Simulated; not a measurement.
The calculation used an electronic-structure code, DFT PBE, scalar-relativistic, plane waves, PAW, and for the lanthanide a 4f-in-core norm-conserving potential. All cells share a 630 eV cutoff and Γ-centred k meshes spaced at most about 0.3 Å⁻¹ (about 0.25 or finer for metals, 2π included). No spin polarisation.

Each guess is relaxed in cell and atoms at zero pressure, on a coarse mesh first where it starts far from rest and then on a converged one. The steps can't lower the symmetry of the start, but it can rise. Energies are static (0 K, no zero-point motion).

Two unrelaxed guesses for Dy₃Br:

A.

```
CELL_PARAMETERS angstrom
0.00000 3.80745 3.80745
3.80745 0.00000 3.80745
3.80745 3.80745 0.00000
ATOMIC_POSITIONS crystal
Dy 0.00000 0.00000 0.00000
Dy 0.25000 0.25000 0.25000
Dy 0.75000 0.75000 0.75000
Br 0.50000 0.50000 0.50000
```

B.

```
CELL_PARAMETERS angstrom
5.20978 0.00000 0.00000
0.00000 5.20978 0.00000
0.00000 0.00000 5.20978
ATOMIC_POSITIONS crystal
Dy 0.00000 0.00000 0.50000
Dy 0.00000 0.50000 0.00000
Dy 0.50000 0.00000 0.00000
Br 0.50000 0.50000 0.50000
```

Task: Do they relax into the same structure? If not, which is lower?

Result: No. B ends lower, by 125 meV/atom. A: Fm-3m at 27.6 Å³/atom → Fm-3m (BiF3 (D0_3) type) at 29.8 Å³/atom; B: Pm-3m at 35.4 Å³/atom → Pm-3m at 28.9 Å³/atom. Counting Dy atoms around Br (those within 1.25 times the shortest such distance or 1.15 times the sum of covalent radii, 1.27 where that leaves under three; a plus sign parts nearer from farther groups), the end of A has Br 8+6 and the end of B has Br 12. End of A. Conventional cell: a = 7.816 Å. Around Dy on a site of symmetry m-3m lie 8 Dy at 3.38 Å and 6 Br at 3.91 Å; Dy on a site of symmetry -43m is surrounded by 4 Br at 3.38 Å, 4 Dy at 3.38 Å and 6 Dy at 3.91 Å; Br has 8 Dy at 3.38 Å and 6 Dy at 3.91 Å. End of B. Conventional cell: a = 4.872 Å. Dy has 4 Br at 3.44 Å and 8 Dy at 3.44 Å; around Br lie 12 Dy at 3.44 Å.

Ends held by symmetry can be saddle points. Neither end is the lowest form computed: that has space group Cmmm (No. 65) and lies 0.40 eV/atom below the better end. Some types were kept out of the candidates beforehand, so the set may lack a known form.

The lanthanide is trivalent by construction, without f bands, f moments or other valences.
